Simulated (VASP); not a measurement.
# C6H6 in VASP: a series of runs

Aim: see how the results for C6H6 move with the level of theory and the settings. Levels: RPBE, RPBE+D3(BJ). Tasks: single point.

Everything below comes from runs of VASP 6.6.1. Logs are shortened: lines on timing, memory, paths and dates and some standing lists are left out, and cuts for length are marked.

### Step 1. The structure

The cell holds a molecule in a box, 12 atoms: a = 15.147 Å, b = 15.647 Å, c = 16.147 Å, α = 90.00°, β = 90.00°, γ = 90.00°.

### Step 2. Single point, RPBE

File INCAR:

```
PREC = Accurate ; ENCUT = 400
EDIFF = 1E-6 ; ISMEAR = 0
SIGMA = 0.01 ; LREAL = F
LASPH = T ; NELM = 100
ALGO = Normal ; ISIF = 2
LWAVE = F ; LCHARG = F
GGA = RP ; NBANDS = 27
ISYM = 0
```

File KPOINTS:

```
Automatic mesh
0
Gamma
  1 1 1
```

File POSCAR:

```
HC                                      
1.0
   15.1466940185      0.0000000000      0.0000000000
    0.0000000000     15.6466940185      0.0000000000
    0.0000000000      0.0000000000     16.1466940185
  C               H             
     6     6
Selective dynamics
Direct
     0.5018848714000015    0.4736544040000013    0.5808117775999975   F   F   F
     0.4658197649500168    0.4228481361864411    0.5182504631524876   T   T   T
     0.4639486992684372    0.4526338339663813    0.4366904236038758   T   T   T
     0.4981444609727536    0.5332304708598765    0.4177611761409650   T   T   T
     0.5341627608898138    0.5840597361711949    0.4803688528373751   T   T   T
     0.5360231474458309    0.5542513494561472    0.5619212810894376   T   T   T
     0.5033570474463344    0.4503615733557830    0.6445368563475976   T   T   T
     0.4391396001546097    0.3599006675379799    0.5332827760485980   T   T   T
     0.4357789163798990    0.4129652503801257    0.3877633495857581   T   T   T
     0.4967165554466729    0.5564974772449541    0.3540351687533064   T   T   T
     0.5608342813136636    0.6470337065578786    0.4655504070819678   T   T   T
     0.5641067185272426    0.5938047216224530    0.6110138015694228   T   T   T
```

Potentials or basis: VASP PAW PBE potentials, release 64 (C, H).

The run is started by

```console
> cat potpaw_PBE.64/C/POTCAR potpaw_PBE.64/H/POTCAR > POTCAR
> mpirun -np 4 vasp_gam > vasp.out
```

OUTCAR:

```text
PREC = Accurate
   ENCUT = 400
   EDIFF = 1E-6
   ISMEAR = 0
   LREAL = F
   LASPH = T
   NELM = 100
   ISIF = 2
   GGA = RP
   ISYM = 0

 ion  position               nearest neighbor table
   1  0.502  0.474  0.581-   7 1.09   6 1.40   2 1.40
   2  0.466  0.423  0.518-   8 1.09   1 1.40   3 1.40
   3  0.464  0.453  0.437-   9 1.09   4 1.40   2 1.40
   4  0.498  0.533  0.418-  10 1.09   3 1.40   5 1.40
   5  0.534  0.584  0.480-  11 1.09   4 1.40   6 1.40
   6  0.536  0.554  0.562-  12 1.09   1 1.40   5 1.40
   7  0.503  0.450  0.645-   1 1.09
   8  0.439  0.360  0.533-   2 1.09
   9  0.436  0.413  0.388-   3 1.09
  10  0.497  0.556  0.354-   4 1.09
  11  0.561  0.647  0.466-   5 1.09
  12  0.564  0.594  0.611-   6 1.09

IMPORTANT INFORMATION: All symmetrisations will be switched off!
NOSYMM: (Re-)initialisation of all symmetry stuff for point group C_1.

----------------------------------------------------------------------------------------

                                     Primitive cell

  volume of cell :    3826.6968

  direct lattice vectors                    reciprocal lattice vectors
    15.146694018  0.000000000  0.000000000     0.066021008  0.000000000  0.000000000
     0.000000000 15.646694018  0.000000000     0.000000000  0.063911265  0.000000000
     0.000000000  0.000000000 16.146694018     0.000000000  0.000000000  0.061932182

  length of vectors
    15.146694018 15.646694018 16.146694018     0.066021008  0.063911265  0.061932182

  position of ions in fractional coordinates (direct lattice)
     0.501884871  0.473654404  0.580811778
     0.465819765  0.422848136  0.518250463
     0.463948699  0.452633834  0.436690424
     0.498144461  0.533230471  0.417761176
     0.534162761  0.584059736  0.480368853
     0.536023147  0.554251349  0.561921281
     0.503357047  0.450361573  0.644536856
     0.439139600  0.359900668  0.533282776
     0.435778916  0.412965250  0.387763350
     0.496716555  0.556497477  0.354035169
     0.560834281  0.647033707  0.465550407
     0.564106719  0.593804722  0.611013802

  ion indices of the primitive-cell ions
   primitive index   ion index
                 1           1
                 2           2
                 3           3
                 4           4
                 5           5
                 6           6
                 7           7
                 8           8
                 9           9
                10          10
                11          11
                12          12

----------------------------------------------------------------------------------------

 KPOINTS: Automatic mesh

Automatic generation of k-mesh.
 Grid dimensions read from file:
 generate k-points for:    1    1    1

 Generating k-lattice:

  Cartesian coordinates                     Fractional coordinates (reciprocal lattice)
     0.066021008  0.000000000  0.000000000     1.000000000  0.000000000  0.000000000
     0.000000000  0.063911265  0.000000000     0.000000000  1.000000000  0.000000000
     0.000000000  0.000000000  0.061932182     0.000000000  0.000000000  1.000000000

  Length of vectors
     0.066021008  0.063911265  0.061932182

  Shift w.r.t. Gamma in fractional coordinates (k-lattice)
     0.000000000  0.000000000  0.000000000

 Subroutine IBZKPT returns following result:
 ===========================================

 Found      1 irreducible k-points:

 Following reciprocal coordinates:
            Coordinates               Weight
  0.000000  0.000000  0.000000      1.000000
   k-points           NKPTS =      1   k-points in BZ     NKDIM =      1   number of bands    NBANDS=     28
   number of dos      NEDOS =    301   number of ions     NIONS =     12
   total plane-waves  NPLWV = ******
   dimension x,y,z NGX =   100 NGY =  108 NGZ =  108
   dimension x,y,z NGXF=   200 NGYF=  216 NGZF=  216
   ions per type =               6   6
   NGX,Y,Z   is equivalent  to a cutoff of  10.98, 11.47, 11.12 a.u.
   NGXF,Y,Z  is equivalent  to a cutoff of  21.95, 22.95, 22.24 a.u.
 SYSTEM =  unknown system
   PREC   = accura    normal or accurate (medium, high low for compatibility)
   ISTART =      0    job   : 0-new  1-cont  2-samecut
   ICHARG =      2    charge: 1-file 2-atom 10-const
   ISPIN  =      1    spin polarized calculation?
   LNONCOLLINEAR =      F non collinear calculations
   LSORBIT =      F    spin-orbit coupling
   LASPH  =      T    aspherical Exc in radial PAW
   ENCUT  =  400.0 eV  29.40 Ry    5.42 a.u.  24.70 25.52 26.33*2*pi/ulx,y,z
   NELM   =    100;   NELMIN=  2; NELMDL= -5     # of ELM steps
   EDIFF  = 0.1E-05   stopping-criterion for ELM
   LREAL  =      F    real-space projection
   EDIFFG = 0.1E-04   stopping-criterion for IOM
   NSW    =      0    number of steps for IOM
   IBRION =     -1    ionic relax: 0-MD 1-quasi-New 2-CG
   NFREE  =      0    steps in history (QN), initial steepest desc. (CG)
   ISIF   =      2    stress and relaxation
   ISYM   =      0    0-nonsym 1-usesym 2-fastsym
   POTIM  = 0.5000    time-step for ionic-motion
   TEBEG  =    0.0;   TEEND  =   0.0 temperature during run
   PSTRESS=    0.0 pullay stress
   NELECT =      30.0000    total number of electrons
   NUPDOWN=      -1.0000    fix difference up-down
   EMIN   =  10.00;   EMAX   =-10.00  energy-range for DOS
   EFERMI =   0.00;   METHOD = LEGACY
   ISMEAR =     0;   SIGMA  =   0.01  broadening in eV -4-tet -1-fermi 0-gaus
   EFERMI_NEDOS =   21; number of points for ismear=-14 and -15
   IALGO  =     38    algorithm
   IMIX   =      4    mixing-type and parameters
     AMIX     =   0.40;   BMIX     =  1.00
     AMIX_MAG =   1.60;   BMIX_MAG =  1.00
  volume/ion in A,a.u.               =     318.89      2151.99
  Fermi-wavevector in a.u.,A,eV,Ry     =   0.325217  0.614572  1.439039  0.105766
  Thomas-Fermi vector in A             =   1.216020
   LORBIT       =      0    0 simple, 1 ext, 2 COOP (PROOUT), +10 PAW based schemes
   GGA     = RP    functional components
   LHFCALC =     F    Hartree Fock is set to
   AEXX    =    0.0000 exact exchange contribution
   IVDW    =     0    specifies the selected vdW correction
   LEPSILON=     F    determine dielectric tensor
   LRPA    =     F    only Hartree local field effects (RPA)
 non-spin polarized calculation
 Gauss-broadening in eV      SIGMA  =   0.01
  energy-cutoff  :      400.00
  volume of cell :     3826.70
 maximum number of plane-waves:     34822
 NGX is ok and might be reduce to    98
   NGX = 49   NGY = 51   NGZ = 53

 number of electron      29.9999998 magnetization

 Free energy of the ion-electron system (eV)
  ---------------------------------------------------
  ext. energy  EPLUGINS =         0.00000000
  ---------------------------------------------------
  free energy    TOTEN  =       -74.37562039 eV

  energy without entropy =      -74.37562039  energy(sigma->0) =      -74.37562039

 E-fermi :  -6.0632     XC(G=0):  -0.4707

 val. band max:       -6.1371933934   @ k =   0.0000   0.0000   0.0000
 cond. band min:      -1.0283621924   @ k =   0.0000   0.0000   0.0000
 fundamental gap:      5.1088312010
 Fermi energy:        -6.0631559316

 k-point     1 :       0.0000    0.0000    0.0000
  band No.  band energies     occupation
      1     -21.0914      2.00000
      2     -18.3098      2.00000
      3     -18.3068      2.00000
      4     -14.6680      2.00000
      5     -14.6597      2.00000
      6     -12.6831      2.00000
[... 19 lines left out ...]
     26       0.8770      0.00000
     27       0.9130      0.00000
 [bands above 27 left out]

------------------------ aborting loop because EDIFF is reached ----------------------------------------

  FORCE on cell =-STRESS in cart. coord.  units (eV):
  Direction    XX          YY          ZZ          XY          YZ          ZX
  --------------------------------------------------------------------------------------
  -------------------------------------------------------------------------------------
  Total       -0.8284427      0.2531941      0.4013864      0.6263387     -0.0810145      0.2470515
  in kB       -0.3468558      0.1060084      0.1680541      0.2622381     -0.0339195      0.1034365
  external PRESSURE =      -0.0242645 kB  Pullay stress =       0.0000000 kB

 VOLUME and BASIS-vectors are now :
 -----------------------------------------------------------------------------
  energy-cutoff  :      400.00
  volume of cell :     3826.70
      direct lattice vectors                 reciprocal lattice vectors
    15.146694018  0.000000000  0.000000000     0.066021008  0.000000000  0.000000000
     0.000000000 15.646694018  0.000000000     0.000000000  0.063911265  0.000000000
     0.000000000  0.000000000 16.146694018     0.000000000  0.000000000  0.061932182

 POSITION                                       TOTAL-FORCE (eV/Angst)
 -----------------------------------------------------------------------------------
      7.60190      7.41113      9.37819         0.002691     -0.089985      0.256408
      7.05563      6.61618      8.36803        -0.098895     -0.240220      0.055585
      7.02729      7.08222      7.05111        -0.099421     -0.149251     -0.175259
      7.54524      8.34329      6.74546        -0.004521      0.084547     -0.235900
      8.09080      9.13860      7.75637         0.094702      0.225635     -0.046345
      8.11898      8.67220      9.07317         0.104829      0.153333      0.189876
      7.62420      7.04667     10.40714         0.000574     -0.013851      0.039625
      6.65151      5.63126      8.61075        -0.017928     -0.036453     -0.010060
      6.60061      6.46154      6.26110        -0.019720     -0.030026     -0.035854
      7.52361      8.70735      5.71650        -0.001616      0.015387     -0.042569
      8.49479     10.12394      7.51710         0.020089      0.046709     -0.009880
      8.54435      9.29108      9.86585         0.019215      0.034176      0.014374
 -----------------------------------------------------------------------------------
    total drift:                               -0.000076     -0.000009     -0.000522

  FREE ENERGIE OF THE ION-ELECTRON SYSTEM (eV)
  ---------------------------------------------------
  free  energy   TOTEN  =       -74.3756203860 eV

  energy  without entropy=      -74.3756203860  energy(sigma->0) =      -74.37562039
```

It took 1.7 min on 4 MPI ranks of Intel Xeon Platinum 8559C (Emerald Rapids), shared host; peak memory 0.65 GiB.

What came out:

| Quantity | Value |
| --- | --- |
| Free energy | -74.3756 eV |
| Largest force | 0.272 eV/Å |
| Gap between the frontier levels | 5.11 eV |

Forces in eV/Å, atoms in the order of the input:
```
C    0.003 -0.090  0.256
C   -0.099 -0.240  0.056
C   -0.099 -0.149 -0.175
C   -0.005  0.085 -0.236
C    0.095  0.226 -0.046
C    0.105  0.153  0.190
H    0.001 -0.014  0.040
H   -0.018 -0.036 -0.010
H   -0.020 -0.030 -0.036
H   -0.002  0.015 -0.043
H    0.020  0.047 -0.010
H    0.019  0.034  0.014
```

Caveat: the cutoff is under 1.25 times the usual one of these potentials, so pressure, stress and relaxed cells hold a basis-set (Pulay) error; the PAW data sets were made with another functional, which shifts forces and pressure a little. A hybrid or GW would open this gap; RPBE tends to underestimate it.

### Step 3. Single point, RPBE+D3(BJ)

INCAR, as its differences from that of step 2:

```diff
@@ -6,3 +6,3 @@
 LWAVE = F ; LCHARG = F
-GGA = RP ; NBANDS = 27
-ISYM = 0
+GGA = RP ; IVDW = 12
+NBANDS = 27 ; ISYM = 0
```

KPOINTS is that of step 2.

POSCAR is that of step 2.

Potentials or basis: VASP PAW PBE potentials, release 64 (C, H).

The run is started by

```console
> cat potpaw_PBE.64/C/POTCAR potpaw_PBE.64/H/POTCAR > POTCAR
> mpirun -np 4 vasp_gam > vasp.out
```

Wall time 1.8 min (4 MPI ranks of Intel Xeon Platinum 8559C (Emerald Rapids), shared host); peak memory 0.66 GiB.

Results (log left out):

- Free energy: -75.9375 eV
- Largest force: 0.127 eV/Å
- Gap between the frontier levels: 5.11 eV
- Dispersion energy per atom: -0.130 eV

Forces on the atoms (eV/Å):
```
C    0.000 -0.042  0.120
C   -0.045 -0.109  0.024
C   -0.043 -0.067 -0.070
C   -0.002  0.036 -0.099
C    0.041  0.095 -0.015
C    0.048  0.071  0.085
H    0.000  0.003 -0.009
H    0.001  0.010 -0.021
H    0.000 -0.001  0.001
H   -0.001 -0.002  0.006
H    0.001  0.001  0.001
H   -0.001  0.005 -0.023
```

Levels at points of the mesh, in eV from the valence-band top:
| k point | band 13 | band 14 | band 15 | band 16 | band 17 | band 18 |
| --- | --- | --- | --- | --- | --- | --- |
| (0.00, 0.00, 0.00) | -1.91 | 0.00 | 0.00 | 5.11 | 5.11 | 5.62 |

Caveat: the cutoff is under 1.25 times the usual one of these potentials, so pressure, stress and relaxed cells hold a basis-set (Pulay) error; the PAW data sets were made with another functional, which shifts forces and pressure a little.
